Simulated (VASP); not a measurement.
# A slab model of the (0 0 1) face of YSi2Ru2

How does the (0 0 1) face of YSi2Ru2 behave as a surface? The start is a cell from a database of measured crystal structures.

Calculated with VASP 6.6.1; PBE, spin-polarised, with small moments to start from; plane waves and PAW (Si, Y_sv, Ru).

The database entry behind the starting cell has ideal inner coordinates that were not refined, so it need not match the best structure at ambient conditions.

**1. The starting structure**

The cell holds 13 atoms: 6 Si, 3 Y and 4 Ru. Cell: a = 4.156 Å, b = 4.156 Å, c = 26.921 Å, α = 90.0°, β = 90.0°, γ = 90.0°. It derives from YSi2Ru2. The (0 0 1) slab of YSi2Ru2, cut from the database cell. Vacuum lies along c.

**2. Surface relaxation**

The free atoms relax, while those held by selective dynamics keep their cut positions.

The input, INCAR:

```
SYSTEM = Y3Si6Ru4
PREC = Normal
ENCUT = 300
EDIFF = 1E-05
NELM = 120
ISMEAR = 0
SIGMA = 0.1
LREAL = Auto
ALGO = Fast
GGA = PE
NBANDS = 64
ISPIN = 2
MAGMOM = 0.6 0.6 0.6 0.6 0.6 0.6 0.6 0.6 0.6 0.6 0.6 0.6 0.6
LMAXMIX = 4
LORBIT = 11
LWAVE = .FALSE.
LCHARG = .FALSE.
KPAR = 2
NCORE = 2
IBRION = 2
NSW = 40
ISIF = 2
EDIFFG = -0.03
POTIM = 0.4
MAXMIX = 40
IDIPOL = 3
LDIPOL = .TRUE.
DIPOL = 0.5 0.5 0.5
```

The input, POSCAR:

```
Y3Si6Ru4
1.0
    4.1557000000      0.0000000000      0.0000000000
    0.0000000000      4.1557000000      0.0000000000
    0.0000000000      0.0000000000     26.9213750000
Si Y Ru
6 3 4
Selective dynamics
Direct
    0.0000000000      0.0000000000      0.2785890400  F F F
    0.0000000000      0.0000000000      0.3671534200  F F F
    0.5000000000      0.5000000000      0.4557178100  F F F
    0.5000000000      0.5000000000      0.5442821900  T T T
    0.0000000000      0.0000000000      0.6328465800  T T T
    0.0000000000      0.0000000000      0.7214109600  T T T
    0.5000000000      0.5000000000      0.3228712300  F F F
    0.0000000000      0.0000000000      0.5000000000  T T T
    0.5000000000      0.5000000000      0.6771287700  T T T
    0.0000000000      0.5000000000      0.4114356200  F F F
    0.5000000000      0.0000000000      0.4114356200  F F F
    0.5000000000      0.0000000000      0.5885643800  T T T
    0.0000000000      0.5000000000      0.5885643800  T T T
```

The input, KPOINTS:

```
Automatic mesh
0
Gamma
5 5 1
0 0 0
```

Potentials, in the order of the species: Si, Y_sv and Ru (PBE family, release 64).

Run with:

```console
$ mpirun -np 4 vasp_std
```

The program printed:

```text
[banner, memory and clock lines left out]
running    4 mpi-ranks, on    1 nodes
 distrk:  each k-point on    2 cores,    2 groups
 distr:  one band on    2 cores,    1 groups

 POSCAR found type information on POSCAR SiY Ru
 POSCAR found :  3 types and      13 ions
 LDA part: xc-table for (Slater+PW92), standard interpolation
 POSCAR, INCAR and KPOINTS ok, starting setup
 FFT: planning ... GRIDC
 FFT: planning ... GRID_SOFT
 FFT: planning ... GRID
 WAVECAR not read
 entering main loop
       N       E                     dE             d eps       ncg     rms          rms(c)
DAV:   1     0.387359384348E+03    0.38736E+03   -0.29100E+04  1632   0.788E+02
DAV:   2    -0.659793823796E+02   -0.45334E+03   -0.43069E+03  1728   0.234E+02
DAV:   3    -0.987219498808E+02   -0.32743E+02   -0.32053E+02  2264   0.509E+01
DAV:   4    -0.102614087519E+03   -0.38921E+01   -0.38740E+01  2944   0.134E+01
DAV:   5    -0.102718873326E+03   -0.10479E+00   -0.10476E+00  2272   0.220E+00    0.505E+01
RMM:   6    -0.979582699354E+02    0.47606E+01   -0.13578E+01  1660   0.935E+00    0.328E+01
RMM:   7    -0.117950393023E+03   -0.19992E+02   -0.31023E+01  1871   0.137E+01    0.297E+01
RMM:   8    -0.945536879159E+02    0.23397E+02   -0.17822E+01  1850   0.107E+01    0.131E+01
RMM:   9    -0.941148512393E+02    0.43884E+00   -0.23039E+00  1850   0.494E+00    0.713E+00
RMM:  10    -0.949143563409E+02   -0.79951E+00   -0.12618E+00  2054   0.282E+00    0.583E+00
RMM:  11    -0.101618593580E+03   -0.67042E+01   -0.25012E+00  2063   0.292E+00    0.144E+01
RMM:  12    -0.948952857715E+02    0.67233E+01   -0.89531E-01  1767   0.240E+00    0.370E+00
RMM:  13    -0.949487750493E+02   -0.53489E-01   -0.26776E-01  2057   0.121E+00    0.277E+00
RMM:  14    -0.949702553198E+02   -0.21480E-01   -0.59360E-02  1939   0.699E-01    0.254E+00
RMM:  15    -0.950759850740E+02   -0.10573E+00   -0.61599E-02  2014   0.598E-01    0.211E+00
RMM:  16    -0.953957440763E+02   -0.31976E+00   -0.99633E-02  1933   0.721E-01    0.164E+00
RMM:  17    -0.955678792975E+02   -0.17214E+00   -0.49702E-02  1936   0.496E-01    0.131E+00
RMM:  18    -0.959145223334E+02   -0.34664E+00   -0.18100E-01  2047   0.826E-01    0.817E-01
RMM:  19    -0.960589435365E+02   -0.14442E+00   -0.14750E-01  1999   0.709E-01    0.515E-01
RMM:  20    -0.961323246199E+02   -0.73381E-01   -0.30617E-02  1942   0.324E-01    0.307E-01
RMM:  21    -0.961848389617E+02   -0.52514E-01   -0.10529E-02  2049   0.213E-01    0.203E-01
RMM:  22    -0.962261441496E+02   -0.41305E-01   -0.35704E-03  2070   0.124E-01    0.180E-01
RMM:  23    -0.962732738142E+02   -0.47130E-01   -0.40560E-03  1961   0.122E-01    0.140E-01
RMM:  24    -0.963107933529E+02   -0.37520E-01   -0.41921E-03  1937   0.116E-01    0.110E-01
RMM:  25    -0.963323958031E+02   -0.21602E-01   -0.25404E-03  1893   0.795E-02    0.102E-01
RMM:  26    -0.963615715331E+02   -0.29176E-01   -0.27894E-03  1858   0.732E-02    0.503E-02
RMM:  27    -0.963932274894E+02   -0.31656E-01   -0.18870E-03  1822   0.525E-02    0.286E-02
RMM:  28    -0.964033681537E+02   -0.10141E-01   -0.32246E-04  1699   0.291E-02    0.229E-02
RMM:  29    -0.964080165048E+02   -0.46484E-02   -0.11797E-04  1548   0.209E-02    0.162E-02
RMM:  30    -0.964088387753E+02   -0.82227E-03   -0.38738E-05  1290   0.115E-02    0.126E-02
RMM:  31    -0.964090150003E+02   -0.17622E-03   -0.12455E-05  1074   0.841E-03    0.843E-03
RMM:  32    -0.964091058612E+02   -0.90861E-04   -0.16474E-05  1135   0.793E-03    0.273E-03
RMM:  33    -0.964091241594E+02   -0.18298E-04   -0.71615E-06   885   0.602E-03    0.164E-03
RMM:  34    -0.964091309746E+02   -0.68152E-05   -0.39271E-06   805   0.521E-03
   1 F= -.96409131E+02 E0= -.96386788E+02  d E =-.964091E+02  mag=     0.0001
 curvature:   0.00 expect dE= 0.000E+00 dE for cont linesearch  0.000E+00
 trial: gam= 0.00000 g(F)=  0.552E-01 g(S)=  0.000E+00 ort = 0.000E+00 (trialstep = 0.100E+01)
 search vector abs. value=  0.552E-01
 bond charge predicted
       N       E                     dE             d eps       ncg     rms          rms(c)
DAV:   1    -0.964465377973E+02   -0.37414E-01   -0.11106E+00  1808   0.345E+00    0.661E-01
RMM:   2    -0.964355142363E+02    0.11024E-01   -0.59821E-02  1638   0.719E-01    0.535E-01
RMM:   3    -0.964489192378E+02   -0.13405E-01   -0.86227E-03  1776   0.305E-01    0.311E-01
RMM:   4    -0.964490915564E+02   -0.17232E-03   -0.29305E-03  1962   0.156E-01    0.120E-01
RMM:   5    -0.964498320174E+02   -0.74046E-03   -0.80692E-04  1999   0.761E-02    0.661E-02
RMM:   6    -0.964499087442E+02   -0.76727E-04   -0.30571E-04  1995   0.383E-02    0.347E-02
RMM:   7    -0.964501071544E+02   -0.19841E-03   -0.12992E-04  1738   0.243E-02    0.146E-02
RMM:   8    -0.964502116028E+02   -0.10445E-03   -0.57828E-05  1415   0.146E-02    0.722E-03
RMM:   9    -0.964502812038E+02   -0.69601E-04   -0.22456E-05  1223   0.103E-02    0.461E-03
RMM:  10    -0.964503371833E+02   -0.55980E-04   -0.20649E-05  1118   0.863E-03    0.351E-03
RMM:  11    -0.964503586517E+02   -0.21468E-04   -0.85603E-06   942   0.672E-03    0.272E-03
RMM:  12    -0.964503597056E+02   -0.10539E-05   -0.57723E-06   833   0.579E-03
   2 F= -.96450360E+02 E0= -.96427697E+02  d E =-.412287E-01  mag=    -0.0000
[... from here on, the cycles between the ionic steps are left out ...]
   3 F= -.96464325E+02 E0= -.96441908E+02  d E =-.551940E-01  mag=     0.0005
[...]
WARNING in EDDRMM: call to ZHEGV failed, returncode =   6  3     43
   4 F= -.96479967E+02 E0= -.96458134E+02  d E =-.156422E-01  mag=     0.0006
   5 F= -.96498218E+02 E0= -.96478567E+02  d E =-.338926E-01  mag=     0.0001
   6 F= -.96498421E+02 E0= -.96478531E+02  d E =-.340961E-01  mag=     0.0003
   7 F= -.96501989E+02 E0= -.96482150E+02  d E =-.356753E-02  mag=     0.0003
[...]
WARNING in EDDRMM: call to ZHEGV failed, returncode =   8  4     17
   8 F= -.96503718E+02 E0= -.96483911E+02  d E =-.529683E-02  mag=     0.0004
   9 F= -.96504092E+02 E0= -.96484324E+02  d E =-.373891E-03  mag=     0.0008
  10 F= -.96504205E+02 E0= -.96484427E+02  d E =-.486891E-03  mag=     0.0001
  11 F= -.96504221E+02 E0= -.96484447E+02  d E =-.503546E-03  mag=     0.0004
  12 F= -.96504224E+02 E0= -.96484450E+02  d E =-.506566E-03  mag=     0.0003
  13 F= -.96504453E+02 E0= -.96484607E+02  d E =-.229039E-03  mag=     0.0004
  14 F= -.96504603E+02 E0= -.96484660E+02  d E =-.378716E-03  mag=    -0.0001
  15 F= -.96504253E+02 E0= -.96484136E+02  d E =-.288032E-04  mag=     0.0006
  16 F= -.96504612E+02 E0= -.96484614E+02  d E =-.387425E-03  mag=    -0.0000
  17 F= -.96504715E+02 E0= -.96484718E+02  d E =-.103164E-03  mag=    -0.0023
  18 F= -.96505158E+02 E0= -.96485151E+02  d E =-.546205E-03  mag=    -0.0019
  19 F= -.96504845E+02 E0= -.96484820E+02  d E =-.233430E-03  mag=    -0.0018
  20 F= -.96505324E+02 E0= -.96485307E+02  d E =-.711618E-03  mag=    -0.0006
  21 F= -.96505275E+02 E0= -.96485255E+02  d E =-.663165E-03  mag=    -0.0007
  22 F= -.96505341E+02 E0= -.96485325E+02  d E =-.728932E-03  mag=    -0.0005
  23 F= -.96505265E+02 E0= -.96485242E+02  d E =0.755561E-04  mag=    -0.0017
  24 F= -.96505273E+02 E0= -.96485250E+02  d E =0.682662E-04  mag=    -0.0018
  25 F= -.96505368E+02 E0= -.96485296E+02  d E =-.950310E-04  mag=    -0.0024
 trial-energy change:   -0.000095  1 .order   -0.000150   -0.000202   -0.000097
 step:   2.1080(harm=  2.1080)  dis= 0.00678  next Energy=   -96.505467 (dE=-0.194E-03)
 bond charge predicted
       N       E                     dE             d eps       ncg     rms          rms(c)
DAV:   1    -0.965052247909E+02    0.13858E-03   -0.24693E-02  1648   0.528E-01    0.765E-02
RMM:   2    -0.965052301168E+02   -0.53259E-05   -0.14932E-03  1623   0.100E-01    0.460E-02
RMM:   3    -0.965052350760E+02   -0.49592E-05   -0.13066E-04  1737   0.356E-02    0.464E-02
RMM:   4    -0.965052997493E+02   -0.64673E-04   -0.14474E-05  1041   0.127E-02    0.443E-02
RMM:   5    -0.965053296094E+02   -0.29860E-04   -0.70358E-06   947   0.757E-03    0.401E-02
RMM:   6    -0.965053409647E+02   -0.11355E-04   -0.35805E-06   842   0.546E-03    0.344E-02
RMM:   7    -0.965053680580E+02   -0.27093E-04   -0.44373E-06   793   0.456E-03    0.301E-02
RMM:   8    -0.965053977651E+02   -0.29707E-04   -0.45043E-06   879   0.527E-03    0.204E-02
RMM:   9    -0.965054001998E+02   -0.24347E-05   -0.27829E-06   724   0.395E-03
  26 F= -.96505400E+02 E0= -.96485301E+02  d E =-.127650E-03  mag=    -0.0024
 curvature:  -2.74 expect dE=-0.232E-03 dE for cont linesearch -0.280E-06
 trial: gam= 0.30903 g(F)=  0.847E-04 g(S)=  0.000E+00 ort =-0.700E-05 (trialstep = 0.130E+01)
 search vector abs. value=  0.126E-03
 reached required accuracy - stopping structural energy minimisation
```

The job ended after 2.8 min (4 MPI ranks of Intel Xeon 6975P-C (Granite Rapids), shared host; peak memory 0.93 GiB; 11 min of CPU time).

Lines that name or quote the potential files are left out of all logs, and their timing lines are given in words.

(Continued in part 2 of 4.)

[Lines on the potential files, build, host, timing and source positions are cut from VASP's logs without a mark.]

[Logs are printed without paths, hosts, clocks, repeated set-up lines and the standing remarks that a program may print on its own settings, such as how far it seeks lower states.]

[Hosts, paths, dates, database ids (printed as entryN), source tags and the programs' standing remarks are cut or masked in the printed files.]

[In band tables of VASP the shares of atoms and orbitals are scaled to a sum of 1 inside the atoms' spheres.]

[Runs that stopped without an error message from VASP are left out.]
